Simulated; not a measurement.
# GeSe (wurtzite type): Wannier runs under varied settings

Which of these Wannier inputs for GeSe (wurtzite type) end well? Each is run as it stands.

Program: the unnamed code. Level of theory: plane waves, PAW; the settings change from run to run, as each input shows. These are calculated values, not measurements.

3 further runs of the same task are left out: 3 that didn't finish. Runs told in other sessions of the task aren't counted.

**1. The system as given**

It takes space group P6_3mc (No. 186, hexagonal). The conventional cell has a = 4.759 Å, b = 4.759 Å, c = 5.831 Å, α = 90.00°, β = 90.00°, γ = 120.00°. Ge (site symmetry 3m) is surrounded by 4 Se at 2.56 to 2.77 Å. Around Se (site symmetry 3m) lie 4 Ge at 2.56 to 2.77 Å.

As a file:

```xyz
4
Lattice="4.7591 0.0000 0.0000 -2.3795 4.1215 0.0000 0.0000 0.0000 5.8307" Properties=species:S:1:pos:R:3 pbc="T T T"
Ge    0.0000    2.7477   -0.1854
Ge    2.3795    1.3738    2.7299
Se    0.0000    2.7477    2.3719
Se    2.3795    1.3738    5.2872
```

The cell was relaxed beforehand with r2SCAN; those runs aren't shown.

**2. Input 1**

Input file input.yaml:

```yaml
crystal:
  lattice:
    - [4.7590845956, 0.0, 0.0]
    - [-2.3795422978, 4.1214881585, 0.0]
    - [0.0, 0.0, 5.8306805689]
  atoms:
    - { symbol: Ge, position: [0.3333333333, 0.6666666667, -0.0317964607] }
    - { symbol: Ge, position: [0.6666666667, 0.3333333333, 0.4682035393] }
    - { symbol: Se, position: [0.3333333333, 0.6666666667, 0.4067964607] }
    - { symbol: Se, position: [0.6666666667, 0.3333333333, 0.9067964607] }
kpoints:
  mp_grid: { grid: [6, 6, 4] }
  band_path:
    path:
      - [0.0, 0.0, 0.0]
      - [0.5, 0.0, 0.0]
      - [0.3333333333, 0.3333333333, 0.0]
      - [0.0, 0.0, 0.5]
      - [0.5, 0.0, 0.5]
      - [0.3333333333, 0.3333333333, 0.5]
      - [0.223958, 0.388021, 0.0]
      - [-0.088542, 0.177083, 0.0]
    npoints: 1
hamiltonian:
  xc: hse06
scf:
  occupations: { method: fixed }
  n_extra_bands: 8
output:
  forces: false
  stress: false
  eigenvalues: true
  wannier:
    kmesh: [6, 6, 4]
    projections: [{ species: Ge, l: s, shell: 4 }, { species: Se, l: p, shell: 4 }]
    minimise: true
    write_hr: true
    conv_tol: 1.0e-08
    max_iter: 3000
    disentanglement: { window: [-3.84, 19.44], frozen_window: [3.16, 8.24] }
```

The run is started by

```bash
$ dft run input.yaml --threads 4 --pin off --max-ram 3686MiB --backend cpu --events-out ev --progress --plain --runs-dir out
```

Output:

```text
Warning: RAYON_NUM_THREADS=4 ignored (pool sized by the plan → 4); use --threads N
scf.n_extra_bands = 8 over 30 filled bands (N_el = 60.0): the run solves 38 bands
Engine: dft, aarch64-unknown-linux-gnu
Pseudopotentials: kind: paw
Pseudopotential: Ge, paw, valence charge 14, recommended cutoff 420 eV (normal), Ge.paw
Pseudopotential: Se, paw, valence charge 16, recommended cutoff 420 eV (normal), Se.paw
Functional definition: HSE06
  parameter a = 0.25
  parameter omega = 0.11/bohr
  exchange = pbe_x - a*pbe_x_sr(omega) + a*exact_x_sr(omega)
  correlation = pbe_c
davidson cushion auto → on  (no smearing: the cushion is to keep the highest requested band from converging to the state above it; pin scf.eigensolver.cushion to override)
Crystal: 4 atoms, lattice volume = 114.366 Å³
Basis set: ecut = 420 eV, 2197 PW (Γ)
Bands: 38, of which v1, the nominal top of the filled ones, is band 30 counted from 1 (29 counted from 0)
Symmetry: 12 space group operations
Space group: P63mc (ITA 186), of the structure as read, at distance tolerance 4.9e-5 Å
k-points: 21 of 144 (time reversal used)
Non-local potential: Ge, projectors of the file, l = 0: 2, l = 1: 2, l = 2: 3, l = 3: 1
Non-local potential: Se, projectors of the file, l = 0: 2, l = 1: 2, l = 2: 3, l = 3: 1
PAW form: soft (Blöchl's): semilocal exchange-correlation on the pseudo side does not see the compensation charge
PAW frozen core: Ge, regenerated for the run's functional, and the local potential with it (the file was generated under x = pbe(κ = 0.804, μ = 0.2195149727645171), c = pbe(β = 0.06672455060314922))
PAW frozen core: Se, regenerated for the run's functional, and the local potential with it (the file was generated under x = pbe(κ = 0.804, μ = 0.2195149727645171), c = pbe(β = 0.06672455060314922))
PAW one-centre angular grid: Ge, 590 points (default); XC on 64 Gauss nodes
PAW one-centre angular grid: Se, 590 points (default); XC on 64 Gauss nodes
Initial density: superposition of atomic densities (neutral atoms: chi_scale 0, normalization atom), corrected by the library's trained network
Initial wavefunctions: pseudopotential atomic-orbital guess
Functional: x = pbe(κ = 0.804, μ = 0.2195149727645171), c = pbe(β = 0.06672455060314922), warm-up for x = pbe(κ = 0.804, μ = 0.2195149727645171) + 0.25 (exact − pbe) at short range (hse, ω = 0.20786987370883472 Å⁻¹), c = pbe(β = 0.06672455060314922); HSE06 as pw.x's `hse` composes it (authors' and Libxc's form: `xc: wpbeh`)
SCF iter   1: F=—  HF=-19528.613458 eV  |F-HF|=—  |Δ(HF+E_count)|=         —  Δρ=2.72e-3  dr2=1.36e-2  ethr=1.77e-3  ⟨swp⟩=7.7  Hψ=3240  notcnv=0
preconditioner: auto → none  [insulator: Δε(μ)=0.952 eV  Ē_g=9.651 eV  n_scr=22 (ndim 8)  ℏωp=15.5 eV  f_vac=0.161]
SCF iter   2: F=—  HF=-19528.612109 eV  |F-HF|=—  |Δ(HF+E_count)|=   1.35e-3  Δρ=1.08e-3  dr2=1.88e-3  ethr=2.26e-5  ⟨swp⟩=3.8  Hψ=2099  notcnv=0  defer=3
SCF iter   3: F=—  HF=-19528.611899 eV  |F-HF|=—  |Δ(HF+E_count)|=   2.10e-4  Δρ=5.16e-4  dr2=2.86e-4  ethr=3.13e-6  ⟨swp⟩=3.0  Hψ=2113  notcnv=0
iter 4 solved again at ethr=4.03e-8 eV; its pass at ethr=4.77e-7 eV (dr2=2.42e-5 eV) is discarded
SCF iter   4: F=-19528.612132 eV  HF=-19528.612109 eV  |F-HF|=2.33e-5  |Δ(HF+E_count)|=   2.09e-4  Δρ=1.47e-4  dr2=2.42e-5  ethr=4.03e-8  ⟨swp⟩=2.5  Hψ=4017  notcnv=0
SCF 1 stopped early in 4 iterations: F = -19528.612132 eV  dr2 = 2.42e-5
Initial density: handed on by an earlier stage of this run
Initial wavefunctions: those handed on with the density
Functional: x = pbe(κ = 0.804, μ = 0.2195149727645171) + 0.25 (exact − pbe) at short range (hse, ω = 0.20786987370883472 Å⁻¹), c = pbe(β = 0.06672455060314922); HSE06 as pw.x's `hse` composes it (authors' and Libxc's form: `xc: wpbeh`)
Exchange kernel: α = 0.2500, screened, ω = 0.2079 Å⁻¹, Wigner–Seitz truncation, v(0) = 1046.8458 eV·Å³, q-mesh 6×6×4, nearest image of the exchange supercell L = 23.32 Å, pair-density grid 24×24×30, without the augmentation charges, whose exchange is taken in its separable form by FFT convolution over the k-point mesh (sized by the pseudopotential files, 30×30×40 at the most), smooth part of the exact exchange by density-matrix convolution
Frozen-core exchange: fock
SCF iter   1: F=—  HF=-19532.872915 eV  |F-HF|=—  |Δ(HF+E_count)|=         —  Δρ=7.84e-3  dr2=4.95e-2  ethr=4.03e-7  ⟨swp⟩=7.5  Hψ=4083  notcnv=0
preconditioner: auto → none  [insulator: Δε(μ)=1.298 eV  Ē_g=10.914 eV  n_scr=22 (ndim 8)  ℏωp=15.5 eV  f_vac=0.167]
SCF iter   2: F=—  HF=-19532.835723 eV  |F-HF|=—  |Δ(HF+E_count)|=   3.72e-2  Δρ=2.66e-3  dr2=6.37e-3  ethr=4.03e-7  ⟨swp⟩=4.3  Hψ=3371  notcnv=0
SCF iter   3: F=—  HF=-19532.850170 eV  |F-HF|=—  |Δ(HF+E_count)|=   1.44e-2  Δρ=1.69e-3  dr2=2.32e-3  ethr=4.03e-7  ⟨swp⟩=4.0  Hψ=3239  notcnv=0
SCF iter   4: F=—  HF=-19532.849426 eV  |F-HF|=—  |Δ(HF+E_count)|=   7.44e-4  Δρ=5.84e-4  dr2=2.70e-4  ethr=4.03e-7  ⟨swp⟩=3.0  Hψ=2562  notcnv=0
SCF iter   5: F=—  HF=-19532.849821 eV  |F-HF|=—  |Δ(HF+E_count)|=   3.95e-4  Δρ=2.75e-4  dr2=2.10e-4  ethr=2.89e-7  ⟨swp⟩=3.3  Hψ=2081  notcnv=0  defer=1
SCF iter   6: F=—  HF=-19532.849771 eV  |F-HF|=—  |Δ(HF+E_count)|=   4.98e-5  Δρ=9.00e-5  dr2=2.26e-5  ethr=2.89e-7  ⟨swp⟩=3.0  Hψ=2109  notcnv=0
SCF iter   7: F=-19532.849762 eV  HF=-19532.849762 eV  |F-HF|=3.77e-7  |Δ(HF+E_count)|=   8.87e-6  Δρ=1.77e-5  dr2=1.76e-6  ethr=3.54e-8  ⟨swp⟩=3.0  Hψ=2239  notcnv=0
SCF 2 stopped early in 7 iterations: F = -19532.849762 eV  dr2 = 1.76e-6
hybrid outer 1: dexx = +1.740e-2 eV, tail = 1.39e-4 eV
Exchange kernel: α = 0.2500, screened, ω = 0.2079 Å⁻¹, Wigner–Seitz truncation, v(0) = 1046.8458 eV·Å³, q-mesh 6×6×4, nearest image of the exchange supercell L = 23.32 Å, pair-density grid 24×24×30, without the augmentation charges, whose exchange is taken in its separable form by FFT convolution over the k-point mesh (sized by the pseudopotential files, 30×30×40 at the most), smooth part of the exact exchange by density-matrix convolution
Frozen-core exchange: fock
SCF iter   1: F=—  HF=-19532.849888 eV  |F-HF|=—  |Δ(HF+E_count)|=         —  Δρ=4.41e-5  dr2=1.16e-6  ethr=1.16e-6  ⟨swp⟩=2.4  Hψ=1776  notcnv=0
preconditioner: auto → none  [insulator: Δε(μ)=1.272 eV  Ē_g=10.895 eV  n_scr=22 (ndim 8)  ℏωp=15.5 eV  f_vac=0.168]
SCF iter   2: F=—  HF=-19532.849890 eV  |F-HF|=—  |Δ(HF+E_count)|=   2.18e-6  Δρ=1.96e-5  dr2=4.75e-7  ethr=1.46e-9  ⟨swp⟩=4.0  Hψ=3243  notcnv=0
SCF iter   3: F=—  HF=-19532.849890 eV  |F-HF|=—  |Δ(HF+E_count)|=   1.72e-7  Δρ=6.88e-6  dr2=2.62e-7  ethr=3.24e-10  ⟨swp⟩=3.0  Hψ=2065  notcnv=0
SCF iter   4: F=-19532.849891 eV  HF=-19532.849891 eV  |F-HF|=1.87e-8  |Δ(HF+E_count)|=   8.77e-7  Δρ=6.13e-6  dr2=3.97e-8  ethr=3.82e-11  ⟨swp⟩=4.3  Hψ=3199  notcnv=0  defer=1
SCF 3 converged in 4 iterations: F = -19532.849891 eV  dr2 = 3.97e-8
hybrid outer 2: dexx = +1.127e-6 eV, tail = 1.41e-7 eV, Δε = 1.98e-3 eV (about 1.06e-4 eV left of the loop's levels)
NSCF: frozen V_eff on 8 k-points
NSCF: frozen V_eff on 24 k-points
the Wannier pass solved 24 of the 144 points of its mesh, and has the states at the others by symmetry: states obtained by the crystal's operations at points that were solved too leave a residual of 2.65e-13 eV (read by the count's bands and the next), within 6.67e-6 eV
NSCF: frozen V_eff on 24 k-points
```

It took 9.6 min on 4 threads of Arm Neoverse V1, shared host.

The run hit its time limit.

**3. Input 2**

Edit input.yaml of step 2 so:

```diff
@@ -14,13 +14,8 @@
     path:
-      - [0.0, 0.0, 0.0]
-      - [0.5, 0.0, 0.0]
-      - [0.3333333333, 0.3333333333, 0.0]
-      - [0.0, 0.0, 0.5]
-      - [0.5, 0.0, 0.5]
-      - [0.3333333333, 0.3333333333, 0.5]
-      - [0.223958, 0.388021, 0.0]
-      - [-0.088542, 0.177083, 0.0]
-    npoints: 1
+      - [[0.0, 0.0, 0.0], [0.5, 4.565238779415e-17, -1.578594549419e-34], [0.3333333333333, 0.3333333333333, -3.049113607875e-34], [0.0, 0.0, 0.0], [-1.725331198435e-52, -1.302197710267e-50, 0.5], [0.5, 4.565238779415e-17, 0.5], [0.3333333333333, 0.3333333333333, 0.5], [-1.725331198435e-52, -1.302197710267e-50, 0.5]]
+      - [[0.5, 4.565238779415e-17, 0.5], [0.5, 4.565238779415e-17, -1.578594549419e-34]]
+      - [[0.3333333333333, 0.3333333333333, 0.5], [0.3333333333333, 0.3333333333333, -3.049113607875e-34]]
+    npoints: 10
 hamiltonian:
-  xc: hse06
+  xc: pbe
 scf:
@@ -38,3 +33,4 @@
     conv_tol: 1.0e-08
-    max_iter: 3000
-    disentanglement: { window: [-3.84, 19.44], frozen_window: [3.16, 8.24] }
+    max_iter: 1000
+    disentanglement: { window: [-3.68, 19.25], frozen_window: [3.82, 8.05] }
+    stability_check: false
```

The run is started by

```bash
$ dft run input.yaml --threads 4 --pin off --max-ram 3686MiB --backend cpu --events-out ev --progress --plain --runs-dir out
```

Output:

```text
Warning: RAYON_NUM_THREADS=4 ignored (pool sized by the plan → 4); use --threads N
scf.n_extra_bands = 8 over 30 filled bands (N_el = 60.0): the run solves 38 bands
[... 4 set-up lines as earlier in the session ...]
Functional definition: PBE
  parameter kappa = 0.804
  parameter beta = 0.06672455060314922
  exchange = pbe_x(kappa = kappa, mu = beta*pi^2/3)
  correlation = pbe_c(beta = beta)
Crystal: 4 atoms, lattice volume = 114.366 Å³
Basis set: ecut = 420 eV, 2197 PW (Γ)
Bands: 38, of which v1, the nominal top of the filled ones, is band 30 counted from 1 (29 counted from 0)
[... 2 set-up lines as earlier in the session ...]
k-points: 21 of 144 (time reversal used)
[... 7 set-up lines as earlier in the session ...]
Functional: x = pbe(κ = 0.804, μ = 0.2195149727645171), c = pbe(β = 0.06672455060314922)
SCF iter   1: F=—  HF=-19528.615786 eV  |F-HF|=—  |Δ(HF+E_count)|=         —  Δρ=2.75e-3  dr2=1.48e-2  ethr=1.77e-3  ⟨swp⟩=4.2  Hψ=2573  notcnv=0  defer=94
preconditioner: auto → Resta (q_TF=auto, 2.450 Å⁻¹)  ε∞=3.6  [insulator: Δε(μ)=0.956 eV  Ē_g=9.657 eV  n_scr=22 (ndim 8)  ℏωp=15.5 eV  f_vac=0.161  ε∞_Penn≈3.6]
SCF iter   2: F=—  HF=-19528.611876 eV  |F-HF|=—  |Δ(HF+E_count)|=   3.91e-3  Δρ=1.09e-3  dr2=1.96e-3  ethr=2.47e-5  ⟨swp⟩=2.0  Hψ=1185  notcnv=0  defer=124
SCF iter   3: F=—  HF=-19528.612100 eV  |F-HF|=—  |Δ(HF+E_count)|=   2.24e-4  Δρ=4.35e-4  dr2=3.72e-4  ethr=3.26e-6  ⟨swp⟩=2.7  Hψ=1355  notcnv=0  defer=124
SCF iter   4: F=—  HF=-19528.612296 eV  |F-HF|=—  |Δ(HF+E_count)|=   1.96e-4  Δρ=1.60e-4  dr2=6.38e-5  ethr=6.20e-7  ⟨swp⟩=2.0  Hψ=986  notcnv=0  defer=105
SCF iter   5: F=—  HF=-19528.612374 eV  |F-HF|=—  |Δ(HF+E_count)|=   7.81e-5  Δρ=4.98e-5  dr2=5.13e-6  ethr=1.06e-7  ⟨swp⟩=2.0  Hψ=948  notcnv=0  defer=60
SCF iter   6: F=—  HF=-19528.612389 eV  |F-HF|=—  |Δ(HF+E_count)|=   1.50e-5  Δρ=1.33e-5  dr2=2.43e-7  ethr=8.56e-9  ⟨swp⟩=2.0  Hψ=952  notcnv=0  defer=72
SCF iter   7: F=-19528.612390 eV  HF=-19528.612390 eV  |F-HF|=5.51e-8  |Δ(HF+E_count)|=   9.24e-7  Δρ=6.17e-6  dr2=3.48e-8  ethr=1.67e-10  ⟨swp⟩=8.6  Hψ=3099  notcnv=0
SCF 1 converged in 7 iterations: F = -19528.612390 eV  dr2 = 3.48e-8
NSCF: frozen V_eff on 93 k-points
NSCF: frozen V_eff on 24 k-points
the Wannier pass solved 24 of the 144 points of its mesh, and has the states at the others by symmetry: states obtained by the crystal's operations at points that were solved too leave a residual of 2.60e-13 eV (read by the count's bands and the next), within 6.67e-6 eV
NSCF: frozen V_eff on 24 k-points
the Wannier pass solved 24 of the 144 points of its mesh, and has the states at the others by symmetry: states obtained by the crystal's operations at points that were solved too leave a residual of 3.17e-13 eV (read by the count's bands and the next), within 6.67e-6 eV
NSCF: frozen V_eff on 24 k-points
the Wannier pass solved 24 of the 144 points of its mesh, and has the states at the others by symmetry: states obtained by the crystal's operations at points that were solved too leave a residual of 3.21e-13 eV (read by the count's bands and the next), within 6.67e-6 eV
SCF converged after 7 iterations
Free energy (F): -19528.612390 eV
Harris-Foulkes:  -19528.612390 eV  (|F-HF|=5.51e-8)
Internal energy: -19528.612390 eV  (E = F + TS)
E sigma→0 (E₀):  -19528.612390 eV
Fermi energy:    6.320580 eV
--- Per-component energies (eV) ---
  E_band       = -1186.481139
  E_kinetic    = 453.613933
  E_local      = -10639.924113  (includes V_loc(G=0)·N_el)
  E_nonlocal   = -364.607381
  E_hartree    = 4926.773816
  E_xc         = -358.098713
  E_vxc        = -322.886528  (∫ρ·V_xc dr)
  E_paw        = -7850.400333  (= ΣΔE_a)
  E_vpaw       = -166.214115  (= ΣTr[D̂ρ^β])
  E_aug_tail   = -0.000542  (compensation charges beyond the density's cutoff)
  E_ewald      = -5695.969055
  E_smearing   = -0.000000  (= −TS)
  E_closure    = 0.000000  (closes the sum)
  Σ components = -19528.612390   (vs F -19528.612390, Δ=0.00e0)
--- Band table (eV; the first three rows and the last of 21) ---
  k-point 0: bands = ["-41.3841", "-41.3840", "-41.3792", "-41.3792", "-41.3789", "-41.3789", "-41.3726", "-41.3726", "-41.3726", "-41.3726", "-18.4845", "-18.4845", "-18.4844", "-18.4844", "-18.4669", "-18.4603", "-18.4603", "-18.4595", "-18.4553", "-18.4553", "-7.7377", "-6.2914", "-1.4050", "0.8852", "1.8228", "2.6159", "2.6159", "4.1163", "4.1902", "4.1902", "7.2647", "7.2647", "9.2356", "9.2356", "10.6135", "11.4115", "12.3968", "12.3968"]
  k-point 1: bands = ["-41.3841", "-41.3840", "-41.3792", "-41.3792", "-41.3790", "-41.3790", "-41.3726", "-41.3726", "-41.3726", "-41.3726", "-18.4845", "-18.4845", "-18.4845", "-18.4845", "-18.4656", "-18.4604", "-18.4595", "-18.4595", "-18.4560", "-18.4560", "-7.5674", "-6.5577", "-1.2813", "0.2013", "2.6694", "2.8030", "2.8030", "3.9045", "3.9045", "4.9922", "7.4213", "7.4213", "8.7689", "8.7689", "8.8752", "11.3442", "11.7186", "13.2568"]
  k-point 2: bands = ["-41.3841", "-41.3841", "-41.3791", "-41.3791", "-41.3791", "-41.3791", "-41.3726", "-41.3726", "-41.3726", "-41.3726", "-18.4846", "-18.4846", "-18.4846", "-18.4846", "-18.4628", "-18.4628", "-18.4577", "-18.4577", "-18.4577", "-18.4577", "-7.1086", "-7.1086", "-0.7420", "-0.7420", "3.3056", "3.3056", "3.3056", "3.3056", "4.5611", "4.5611", "7.9653", "7.9653", "7.9653", "7.9653", "8.8782", "8.8782", "12.5499", "12.5499"]
  k-point 20: bands = ["-41.3841", "-41.3841", "-41.3791", "-41.3791", "-41.3791", "-41.3791", "-41.3726", "-41.3726", "-41.3726", "-41.3726", "-18.4851", "-18.4851", "-18.4834", "-18.4834", "-18.4625", "-18.4625", "-18.4580", "-18.4580", "-18.4573", "-18.4573", "-6.6781", "-6.6781", "-2.2939", "-2.2939", "2.0913", "2.0913", "4.2366", "4.2366", "6.3206", "6.3206", "7.7093", "7.7093", "8.4513", "8.4513", "10.6725", "10.6725", "12.2139", "12.2139"]
Error: a combination of the trial orbitals is all but absent from the optimal subspace at ik = 0: its weight there is 1.8e-15 of the largest combination's or less, which the computation cannot tell from zero, so that the projections give no starting gauge (the trial orbitals are those of output.wannier.projections, and ik = 0 is k-point 1 of the .win and .amn files); move output.wannier.disentanglement.frozen_window, whose bands are always kept in the subspace
```

Wall time 25 s (4 threads of Arm Neoverse V1, shared host); peak memory 0.64 GiB.

What is wrong: It ended in an error. Some combination of the trial orbitals has almost no weight, at one k point, in the states chosen from the window. Cure: choose trial orbitals that match the bands, or move the windows as the message advises.

**4. Summary**

```tsv
input	settings	ended	fault	time
1	HSE06, 8 functions, 6×6×4, window -3.84 to 19.44 eV, frozen 3.16 to 8.24 eV	out of time		9.6 min
2	PBE, 8 functions, 6×6×4, window -3.68 to 19.25 eV, frozen 3.82 to 8.05 eV	stopped by an error	some combination of the trial orbitals has almost no weight, at one k point, in the states chosen from the window	25 s
```

**Reading.** 1 out of time, 1 stopped by an error. No run passed without a fault or warning, so no result is quoted.
